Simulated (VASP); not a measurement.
BaO, 16 atoms in the cell. The cell holds a slab with vacuum, 16 atoms: a = 3.912 Å, b = 5.532 Å, c = 27.691 Å, α = 90.00°, β = 90.00°, γ = 90.00°. The cell was built by a generator and needn't be a form met in nature.

- Program: VASP 6.6.1
- Task: relaxation of the atoms
- Functional: PBEsol
- Potentials or basis: VASP PAW PBE potentials, release 64 (Ba_sv, O)
- Cutoff: 520 eV
- k mesh: 7 × 5 × 1
- Occupations: gaussian, width 0.03 eV
- Spin: no spin polarisation
- Dipole correction: yes
- Further INCAR settings: ALGO = Fast; EDIFF = 1e-06; IBRION = 2; EDIFFG = -0.01; NSW = 90

Potentials or basis: VASP PAW PBE potentials, release 64 (Ba_sv, O).

Run with:

```console
$ cat potpaw_PBE.64/Ba_sv/POTCAR potpaw_PBE.64/O/POTCAR > POTCAR
$ mpirun -np 4 vasp_std > vasp.out
```

Hardware: 4 MPI ranks on Intel(R) Xeon(R) 6975P-C (Granite Rapids) (shared host).

Q: Estimate the wall time of this run.

A: It took 35 min on 4 MPI ranks on Intel(R) Xeon(R) 6975P-C (Granite Rapids), with other jobs on the host, peak memory 0.88 GiB a rank. Counts: scf iterations 216, k points 12, ion steps 16.
